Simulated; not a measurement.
# TePd (F-43m): notebook

One crystal, TePd, is run at these levels: PBEsol+D3(BJ)-ATM, PBEsol+D4; tasks: relaxation of cell and atoms.

All numbers are computed with an electronic-structure code; they aren't measurements. Logs are shortened: lines on timing, memory, paths and dates and some standing lists are left out, and cuts for length are marked.

**1. Starting point**

It takes space group F-43m (No. 216, cubic). Conventional cell: a = 6.621 Å, b = 6.621 Å, c = 6.621 Å, α = 90.00°, β = 90.00°, γ = 90.00°. Pd (site symmetry -43m) is surrounded by 4 Te at 2.87 Å. Te (site symmetry -43m) is surrounded by 4 Pd at 2.87 Å.

Measurements of this composition are mostly on another form, of space group No. 194.

**2. Relaxation of cell and atoms, PBEsol+D3(BJ)-ATM**

The input, input.yaml:

```yaml
crystal:
  lattice:
    - [0.0, 3.31059896, 3.31059896]
    - [3.31059896, 0.0, 3.31059896]
    - [3.31059896, 3.31059896, 0.0]
  atoms:
    - { symbol: Pd, position: [0.0, 0.0, 0.0] }
    - { symbol: Te, position: [0.25, 0.25, 0.25] }
hamiltonian:
  xc: pbesol
  pseudopotentials: { kind: paw }
  dispersion: d3bjatm
kpoints:
  mp_grid: { grid: [7, 7, 7] }
scf:
  occupations: { method: fermi_dirac, width: 0.05 }
output:
  forces: true
  stress: true
  eigenvalues: true
relax:
  f_tol: 0.01
  max_steps: 40
  cell: { stress_tol: 0.05 }
```

Potentials or basis: built-in PAW.

Command:

```bash
dft run input.yaml --threads 2 --pin off --max-ram 5632MiB --backend cpu --events-out ev --progress --plain --runs-dir out
```

Output:

```text
Warning: RAYON_NUM_THREADS=2 ignored (pool sized by the plan → 2); use --threads N
Engine: dft, aarch64-unknown-linux-gnu
Pseudopotentials: kind: paw
Pseudopotential: Pd, paw, valence charge 18, recommended cutoff 420 eV (normal), Pd.paw
Pseudopotential: Te, paw, valence charge 16, recommended cutoff 420 eV (normal), Te.paw
Functional definition: PBEsol
  exchange = pbesol_x
  correlation = pbesol_c
Crystal: 2 atoms, lattice volume = 72.569 Å³
Basis set: ecut = 420 eV, 1411 PW (Γ), exchange–correlation on 64×64×64 points (8 copies of the dense FFT grid, shifted against one another)
Bands: 21, of which v1, the nominal top of the filled ones, is band 17 counted from 1 (16 counted from 0)
Symmetry: 24 space group operations
Space group: F-43m (ITA 216), of the structure as read, at distance tolerance 4.2e-5 Å
k-points: 20 of 343 (time reversal used)
Non-local potential: Pd, projectors of the file, l = 0: 2, l = 1: 2, l = 2: 2, l = 3: 1
Non-local potential: Te, projectors of the file, l = 0: 2, l = 1: 2, l = 2: 2, l = 3: 2
PAW form: soft (Blöchl's): semilocal exchange-correlation on the pseudo side does not see the compensation charge
PAW frozen core: Pd, regenerated for the run's functional, and the local potential with it (the file was generated under x = pbe(κ = 0.804, μ = 0.2195149727645171), c = pbe(β = 0.06672455060314922))
PAW frozen core: Te, regenerated for the run's functional, and the local potential with it (the file was generated under x = pbe(κ = 0.804, μ = 0.2195149727645171), c = pbe(β = 0.06672455060314922))
PAW one-centre angular grid: Pd, 590 points (default); XC on 64 Gauss nodes
PAW one-centre angular grid: Te, 590 points (default); XC on 64 Gauss nodes
Initial density: superposition of atomic densities (neutral atoms: chi_scale 0, normalization atom), corrected by the library's trained network
Initial wavefunctions: pseudopotential atomic-orbital guess
Functional: x = pbesol(κ = 0.804, μ = 0.12345679012345678), c = pbesol(β = 0.046)
SCF iter   1: F=—  HF=-13808.025763 eV  |F-HF|=—  |Δ(HF+E_count)|=         —  Δρ=6.88e-3  dr2=4.63e-2  ethr=1.77e-3  ⟨swp⟩=6.0  Hψ=2097  notcnv=0
preconditioner: auto → LDOS  [metal: Δε(μ)=0.052 eV  Ē_g=7.250 eV  σ=0.050 eV  W_gap=0.25  n_scr=14 (ndim 8)  ℏωp=17.4 eV  f_vac=0.189  D(μ)=3.00/eV (n_scr^D=26)  β→1.0]
SCF iter   2: F=—  HF=-13808.019109 eV  |F-HF|=—  |Δ(HF+E_count)|=   6.65e-3  Δρ=2.12e-3  dr2=3.21e-3  ethr=1.36e-4  ⟨swp⟩=2.2  Hψ=836  notcnv=0
SCF iter   3: F=—  HF=-13808.018987 eV  |F-HF|=—  |Δ(HF+E_count)|=   1.22e-4  Δρ=1.61e-3  dr2=2.20e-3  ethr=9.45e-6  ⟨swp⟩=2.0  Hψ=837  notcnv=0
SCF iter   4: F=—  HF=-13808.018526 eV  |F-HF|=—  |Δ(HF+E_count)|=   4.61e-4  Δρ=1.24e-4  dr2=1.65e-5  ethr=6.47e-6  ⟨swp⟩=2.4  Hψ=624  notcnv=0
SCF iter   5: F=—  HF=-13808.018524 eV  |F-HF|=—  |Δ(HF+E_count)|=   1.59e-6  Δρ=2.72e-5  dr2=1.04e-6  ethr=4.85e-8  ⟨swp⟩=2.1  Hψ=609  notcnv=0
SCF iter   6: F=—  HF=-13808.018524 eV  |F-HF|=—  |Δ(HF+E_count)|=   1.65e-8  Δρ=9.93e-6  dr2=1.12e-7  ethr=2.94e-10  ⟨swp⟩=7.0  Hψ=1900  notcnv=0
SCF iter   7: F=-13808.018524 eV  HF=-13808.018524 eV  |F-HF|=5.31e-10  |Δ(HF+E_count)|=   1.41e-8  Δρ=2.49e-6  dr2=2.63e-9  ethr=2.94e-10  ⟨swp⟩=4.6  Hψ=1349  notcnv=0
SCF 1 converged in 7 iterations: F = -13808.018524 eV  dr2 = 2.63e-9
[... 65 lines left out ...]
basis re-selected at this cell: Δ(F+E_penalty+E_count) = +3.128e-3 eV, ΔP = -0.017 GPa vs the last step (what re-selecting the basis moved, of the pressure what is left beyond the Pulay correction that the steps carried, after the strain that the cell walked since its last selection, with what the two solves' SCF thresholds leave and, on support functions, any second-order correction that the steps lacked; it is no measure of the basis error at this ecutwfc). The dense FFT grid was sized anew with the basis: this SCF ran on 30×30×30 points, the steps before it on 32×32×32, so part of this shift can come from that change (see relax.cell in the input reference). This SCF's stress stands 1.40e-2 GPa from its target on what of the cell is left free (relax.cell.stress_tol is 5.00e-2 GPa) and its largest allowed force component is 1.39e-17 eV/Å (relax.f_tol is 1.00e-2 eV/Å): within both
SCF converged after 7 iterations
Free energy (F): -13809.196262 eV
Harris-Foulkes:  -13809.196262 eV  (|F-HF|=3.64e-12)
Internal energy: -13809.175225 eV  (E = F + TS)
E sigma→0 (E₀):  -13809.185744 eV
Entropy (-TS):   -0.021036 eV (-10.518 meV/atom)
Fermi energy:    11.017714 eV
--- Per-component energies (eV) ---
  E_band       = -534.336581
  E_kinetic    = 696.929636
  E_local      = -3971.464638  (includes V_loc(G=0)·N_el)
  E_nonlocal   = -87.939526
  E_hartree    = 1928.142013
  E_xc         = -291.227051
  E_vxc        = -315.637651  (∫ρ·V_xc dr)
  E_paw        = -8271.221025  (= ΣΔE_a)
  E_vpaw       = -712.508391  (= ΣTr[D̂ρ^β])
  E_aug_tail   = 0.000009  (compensation charges beyond the density's cutoff)
  E_ewald      = -3812.241626
  E_disp       = -0.830356  (pairwise vdW)
  E_core_change = 0.677339  (= ΣΔE_core)
  E_smearing   = -0.021036  (= −TS)
  E_closure    = 0.000000  (closes the sum)
  Σ components = -13809.196262   (vs F -13809.196262, Δ=0.00e0)
--- Forces (eV/Å), atoms counted from 1 ---
  atom   1  Pd    -0.00000000    -0.00000000     0.00000000
  atom   2  Te    -0.00000000    -0.00000000     0.00000000
  max |Σ_I F_I| component: 1.16e-16 eV/Å
--- Stress (GPa, compression-positive) ---
       -0.013977      -0.000000      -0.000000
       -0.000000      -0.013977      -0.000000
       -0.000000       0.000000      -0.013977
  P = ⅓ Tr σ = -0.0140 GPa (-0.140 kbar)
--- Band table (eV; the first three rows and the last of 20) ---
  k-point 0: bands = ["-73.5329", "-39.3136", "-39.3136", "-39.3136", "-26.0547", "-26.0547", "-26.0547", "-26.0393", "-26.0393", "-1.4762", "6.3299", "6.3299", "6.3299", "8.1100", "8.1100", "13.4781", "13.4781", "13.4781", "14.0395", "17.2434", "17.2434"]
  k-point 1: bands = ["-73.5329", "-39.3139", "-39.3136", "-39.3136", "-26.0555", "-26.0547", "-26.0547", "-26.0392", "-26.0392", "-1.3345", "6.2226", "6.3908", "6.3908", "8.0913", "8.0913", "11.9157", "13.1310", "13.1310", "14.8878", "17.3416", "17.6313"]
  k-point 2: bands = ["-73.5329", "-39.3145", "-39.3137", "-39.3137", "-26.0572", "-26.0548", "-26.0548", "-26.0389", "-26.0389", "-0.9879", "6.0444", "6.5146", "6.5146", "8.0943", "8.0943", "9.9675", "12.4577", "12.4577", "15.0801", "18.0598", "18.0598"]
  k-point 19: bands = ["-73.5328", "-39.3147", "-39.3145", "-39.3139", "-26.0584", "-26.0567", "-26.0550", "-26.0388", "-26.0381", "-0.3568", "6.1370", "6.6375", "7.1841", "7.9047", "8.2313", "8.8686", "9.2163", "10.4183", "16.5735", "18.0540", "18.9711"]
--- Relaxed structure (5 steps of the walk, 5 accepted, 1 SCFs on fresh bases) ---
  F+E_penalty+E_count = -13809.19626180 eV   max|allowed force component| = 1.388e-17 eV/Å   (the final SCF, on the basis selected at the relaxed cell)
  cell:  # Å, volume = 51.2038 Å³
    - [-3.444716919330525e-33, 2.9472973944837184, 2.9472973944837184]
    - [2.947297394483718, -1.9261637995790564e-33, 2.9472973944837184]
    - [2.947297394483718, 2.9472973944837184, -1.5694874137389796e-33]
  atoms:
    - { symbol: Pd, position: [-3.478360340515344e-34, 2.363345875959903e-34, 3.029930610205008e-35] }
    - { symbol: Te, position: [0.2499999999999999, 0.25, 0.25] }
```

Wall time 13 s (2 threads of Arm Neoverse V1, shared host); peak memory 0.36 GiB.

What came out:

- Free energy: -13809.1963 eV
- Relaxed volume: 25.60 Å³/atom
- Relaxed cell: a = 4.168 Å, b = 4.168 Å, c = 4.168 Å, α = 60.00°, β = 60.00°, γ = 60.00°
- Space group after relaxing (to 0.05 Å): F-43m (No. 216)
- Energy gained by relaxing: 588.9 meV/atom
- Ionic steps: 6
- Pressure after relaxing: 0.0 GPa
- Band gap on the k mesh: none (metal or under the smearing width)

Step by step:
| step | energy change (eV) | largest force (eV/Å) | volume (Å³) |
| --- | --- | --- | --- |
| 1 | 0.0000 | 0.0000 | 72.57 |
| 2 | -0.7494 | 0.0000 | 62.46 |
| 3 | -1.1581 | 0.0000 | 53.34 |
| 4 | -1.1749 | 0.0000 | 50.15 |
| 5 | -1.1809 | 0.0000 | 51.20 |
| 6 | -1.1777 | 0.0000 | 51.20 |

Final structure:
```
CELL_PARAMETERS angstrom
0.00000 2.94730 2.94730
2.94730 0.00000 2.94730
2.94730 2.94730 0.00000
ATOMIC_POSITIONS crystal
Pd 0.00000 0.00000 0.00000
Te 0.25000 0.25000 0.25000
```

Caveat: the volume moved by over 15 %; the plane-wave basis is chosen anew once the cell has moved, so the energies of steps on either side of that aren't comparable; pairwise dispersion overbinds metals, which lowers pressure and volume; the PAW data sets come from PBE, with cores solved anew for the run's functional, which leaves a small shift of forces and pressure.

**3. Relaxation of cell and atoms, PBEsol+D4**

input.yaml, as its differences from that of step 2:

```diff
@@ -11,3 +11,3 @@
   pseudopotentials: { kind: paw }
-  dispersion: d3bjatm
+  dispersion: d4
 kpoints:
```

Potentials or basis: built-in PAW.

Command:

```bash
dft run input.yaml --threads 2 --pin off --max-ram 5632MiB --backend cpu --events-out ev --progress --plain --runs-dir out
```

Wall time 13 s (2 threads of Arm Neoverse V1, shared host); peak memory 0.36 GiB.

The run converged. Its results:

| Property | Result |
| --- | --- |
| Free energy | -13808.9270 eV |
| Relaxed volume | 26.34 Å³/atom |
| Relaxed cell | a = 4.208 Å, b = 4.208 Å, c = 4.208 Å, α = 60.00°, β = 60.00°, γ = 60.00° |
| Space group after relaxing (to 0.05 Å) | F-43m (No. 216) |
| Energy gained by relaxing | 555.0 meV/atom |
| Ionic steps | 6 |
| Pressure after relaxing | 0.0 GPa |
| Band gap on the k mesh | none (metal or under the smearing width) |

Step by step:
```
step  energy change (eV)  largest force (eV/Å)  volume (Å³)
   1              0.0000                0.0000        72.57
   2             -0.7201                0.0000        62.46
   3             -1.1103                0.0000        53.34
   4             -1.1127                0.0000        52.42
   5             -1.1131                0.0000        52.67
   6             -1.1101                0.0000        52.67
```

Final structure:
```
Pd Te
1.0
     0.00000    2.97517    2.97517
     2.97517    0.00000    2.97517
     2.97517    2.97517    0.00000
Pd Te
1 1
Direct
  0.00000 0.00000 0.00000
  0.25000 0.25000 0.25000
```

Levels at points of the mesh, in eV from the Fermi level:
```tsv
k point	band 15	band 16	band 17	band 18	band 19	band 20
(0.00, 0.00, 0.00)	-2.79	2.35	2.35	2.35	2.91	6.19
```

Caveat: the volume moved by over 15 %; the plane-wave basis is chosen anew once the cell has moved, so the energies of steps on either side of that aren't comparable; pairwise dispersion overbinds metals, which lowers pressure and volume; the PAW data sets come from PBE, with cores solved anew for the run's functional, which leaves a small shift of forces and pressure.
